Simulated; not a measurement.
Put Zn2CdSeS2 in P3m1 (No. 156): Zn on 1b and 1c; Cd on 1a; Se on 1a; S on 1c and 1b. The guess for Zn2CdSeS2 was proposed by analogy with related compounds.

These are results of DFT PBE, scalar-relativistic, plane waves, PAW, not measurements. Cutoff 420 eV, Γ-centred mesh, Gaussian smearing, no spin polarisation.

Energies over the elements count from the elements' standard structures at the same level, with no fitted energy shifts.

Problem. Which cell and coordinates does it relax to?

Solution.

Space group P3m1 (No. 156). a = 4.023 Å, b = 4.023 Å, c = 9.916 Å, α = 90.00°, β = 90.00°, γ = 120.00°
```csv
atom,site,symmetry,x,y,z
Zn,1b,3m.,0.3333,0.6667,0.3504
Zn,1c,3m.,0.6667,0.3333,0.6586
Cd,1a,3m.,0.0000,0.0000,0.9949
Se,1a,3m.,0.0000,0.0000,0.2634
S,1c,3m.,0.6667,0.3333,0.8953
S,1b,3m.,0.3333,0.6667,0.5875
```

Around Zn on its first site lie 1 S at 2.35 Å and 3 Se at 2.48 Å; around Cd lie 3 S at 2.52 Å and 1 Se at 2.66 Å; around Se lie 3 Zn at 2.48 Å and 1 Cd at 2.66 Å; S on its first site has 1 Zn at 2.35 Å and 3 Cd at 2.52 Å; 2 more sites not described. Another local minimum with the same sites may exist.

Problem. And its energy and gap?

Solution. The formation energy is −0.718 eV/atom and the gap on the 12×12×4 mesh of the 6-atom cell is 1.21 eV.

The last run used Gaussian smearing of 0.02 eV. Kohn–Sham gaps at this level usually fall short of measured ones. The reference forms of S and Se are held partly by dispersion forces, which this level lacks. A structure relaxed within its symmetry needn't be a true minimum. Another cell of the same search, in Cmc2_1, lies 16 meV/atom lower, so this cell isn't the stable form at this level.

Cost: 3 of the runs behind this (PBE cell relaxation; inputs of 6 to 12 atoms) needed 43 s to 9.8 min of wall time each, on one thread of Intel Xeon at 2.5 GHz (Skylake/Cascade Lake). Launch command: `dft run input.yaml --threads 1 --pin off --max-ram 2560MiB --backend cpu --events-out ev --progress --plain --runs-dir out`. The hosts were shared, so the times are rough. The program was a development build.
